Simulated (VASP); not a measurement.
The system is Re (an interface model).

```
Re
1.0
     2.77576    0.00000    0.00000
    -1.38788    2.40388    0.00000
     0.00000    0.00000   26.88679
Re
12
Direct
  0.00000 0.00000 0.99989
  0.33333 0.66667 0.08377
  0.00000 0.00000 0.16623
  0.33333 0.66667 0.25011
  0.66667 0.33333 0.33322
  0.00000 0.00000 0.41711
  0.66667 0.33333 0.49956
  0.00000 0.00000 0.58344
  0.33333 0.66667 0.66656
  0.66667 0.33333 0.75044
  0.33333 0.66667 0.83289
  0.66667 0.33333 0.91678
```

The cell was built by a generator and needn't be a form met in nature.

Base run:

```yaml
Program: VASP 6.6.1
Functional: PBE
Potentials_or_basis: VASP PAW PBE potentials, release 64 (Re)
Cutoff: 520 eV
k_mesh: 19 × 19 × 3
Occupations: gaussian, width 0.6 eV
Spin: no spin polarisation
```

Its results: band gap on the k mesh none (metal or under the smearing width); pressure 0.9 GPa; largest force 0.037 eV/Å.

**Question.** The run is repeated on the same cell with these changes: occupations from gaussian, width 0.6 eV to methfessel-paxton, width 0.1 eV; dispersion from none to D3(BJ). What comes out?

**Answer.** Band gap on the k mesh none (metal or under the smearing width); pressure -7.4 GPa; largest force 0.007 eV/Å.

Wall times with 12 atoms in the input: PBE+D3(BJ) single point, 4.1 min; PBE single point, 7.7 min. They ran on 8 MPI ranks of Intel Xeon 6975P-C (Granite Rapids). Launch command: `mpirun -np 8 vasp_std > vasp.out`. This isn't a like-for-like benchmark. The hosts were shared, so the times are rough.
